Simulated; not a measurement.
**Os, bcc: geometry optimisation**

Theory: DFT, LDA (PW92), plane waves (420 eV) with PAW, scalar-relativistic. The PAW files were generated under PBE, with cores re-solved for the functional.

k-point mesh 14×14×14, Fermi-Dirac smearing 0.1 eV, no spin polarisation. Cell and atoms relax.

Starting structure:

```yaml
crystal:
  lattice:
    - [-1.5179840853, 1.5179840853, 1.5179840853]
    - [1.5179840853, -1.5179840853, 1.5179840853]
    - [1.5179840853, 1.5179840853, -1.5179840853]
  atoms:
    - { symbol: Os, position: [0.0, 0.0, 0.0] }
hamiltonian:
  xc: lda
  pseudopotentials:
    kind: paw
    paw:
      Os: "pseudopotentials/Os.paw"
basis:
  ecutwfc: 420
  fft_grid_basis: typed
kpoints:
  mp_grid: { grid: [14, 14, 14], shift: [0, 0, 0] }
magnetization:
  spin_polarized: false
scf:
  occupations: { method: fermi_dirac, width: 0.1 }
relax:
  max_steps: 60
  f_tol: 0.01
  cell: {}
output:
  write_density: true
  write_potential: true
  elf: true
  volumetric_format: npy
```

Task: What cell does the relaxation end in?

Result: Im-3m with a = 3.048 Å; 14.15 Å³ per atom against 13.99 at the start (1.2 %).

Task: How much energy does the relaxation gain?

Result: 2.4 meV per atom.

Timing: the run behind this took 3.8 s of wall time on 2 threads of Intel Xeon Platinum 8488C (Sapphire Rapids). The host was shared, and the program was a development build.
